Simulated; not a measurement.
# EuN (rocksalt): zero-pressure volume and bulk modulus with PBE + D3(BJ)

The task here is to estimate one member of a computed series from the others.

Computed with an electronic-structure code (DFT PBE + D3(BJ) with U = 6 eV on Eu 4f, scalar-relativistic, plane waves, PAW, unless a step's input says otherwise).

2 further runs of the same task are left out: 1 that didn't finish, 1 set aside as unsound or not needed.

## The starting structure

Symmetry: Fm-3m, No. 225, cubic system. The conventional cell has a = 5.014 Å, b = 5.014 Å, c = 5.014 Å, α = 90.00°, β = 90.00°, γ = 90.00°. Eu (site symmetry m-3m) is surrounded by 6 N at 2.51 Å. Around N (site symmetry m-3m) lie 6 Eu at 2.51 Å.

Structure file:

```cif
data_structure
_symmetry_space_group_name_H-M 'Fm-3m'
_symmetry_Int_Tables_number 225
_cell_length_a 5.0140
_cell_length_b 5.0140
_cell_length_c 5.0140
_cell_angle_alpha 90.000
_cell_angle_beta 90.000
_cell_angle_gamma 90.000
_cell_volume 126.05
loop_
_atom_site_label
_atom_site_type_symbol
_atom_site_symmetry_multiplicity
_atom_site_Wyckoff_symbol
_atom_site_fract_x
_atom_site_fract_y
_atom_site_fract_z
_atom_site_occupancy
Eu1 Eu 4 b 0.50000 0.00000 0.00000 1
N1 N 4 a 0.00000 0.00000 0.00000 1
```

An earlier run on this cell at PBE+U (U_eff = 6 eV on Eu 4f) gave 1.49 GPa at 15.757 Å³/atom (8×8×8 mesh), a metal on this mesh, moments in the atoms' spheres Eu 5.96; N -0.18 μB.

The first run:

The input, input.yaml:

```yaml
crystal:
  lattice:
    - [0.0, 2.5069990537, 2.5069990537]
    - [2.5069990537, 0.0, 2.5069990537]
    - [2.5069990537, 2.5069990537, 0.0]
  atoms:
    - { symbol: Eu, position: [0.5, 0.5, 0.5], spin: 6.55 }
    - { symbol: "N", position: [0.0, 0.0, 0.0] }
basis:
  ecutwfc: 420
  ecutrho_ratio: 4
kpoints:
  mp_grid: { grid: [8, 8, 8] }
hamiltonian:
  xc: pbe
  dispersion: d3bj
  hubbard: { sites: [{ species: Eu, l: f, u_eff: 6.0 }] }
scf:
  occupations: { method: gaussian, width: 0.05 }
  lower_state_search: "off"
output:
  forces: true
  stress: true
  eigenvalues: true
  populations: true
  hubbard: { sites: [{ species: Eu, l: f }] }
magnetization:
  spin_polarized: true
checkpoint:
  read: start.run
  write: ck
  compress: false
  write_wavefunctions: false
  write_every: 100000
```

start.run holds the state of a PBE+U run on this cell.

Started as:

```bash
$ dft run input.yaml --threads 4 --pin off --max-ram 6144MiB --backend cpu --events-out ev --progress --plain --runs-dir out
```

Steps of the session up to this table: At the given cell; Stepping to 15.557 Å³/atom; Volume × 0.98 of the new zero; Volume × 1.02 of the new zero; Volume × 0.96 of the new zero; Volume × 1.04 of the new zero.

One of the session's tables, all rows but one given; the rest of the session is left out.

It belongs to the step «Energy and pressure against volume». 

```
volume (Å³/atom)  energy (meV/atom)  pressure (GPa)
          14.935              12.38            6.67
          15.246                  ?               ?
          15.557               0.00           -0.05
          15.868               2.93           -2.87
          16.179              10.97           -5.38
```

Q: Estimate the row for volume (Å³/atom) = 15.246 from the others.

Worked estimate for «energy (meV/atom)». A straight line through the neighbours (14.935, 12.38) and (15.557, 0.00) gives 12.38 + (0.00 − 12.38) × (15.246 − 14.935) / (15.557 − 14.935) = 6.19; a parabola fitted to 3 rows on both sides gives 3.15.

As computed: energy (meV/atom): 2.93; pressure (GPa): 3.13. In «energy (meV/atom)» the line misses by +3.26 and the parabola by +0.22.

To keep in mind: Warnings in the runs' records: filled band counts differ across k points, symmetry narrowed by occupation matrices, stability check not made.

Run times: 7 of the runs behind this (inputs of 2 atoms) needed 2.8 to 4.8 s of wall time each (median 4.3 s), on 4 threads of Arm Neoverse N1. For example: PBE+U single point, 3.5 s. The hosts were shared, so the times are rough. The program was a development build.
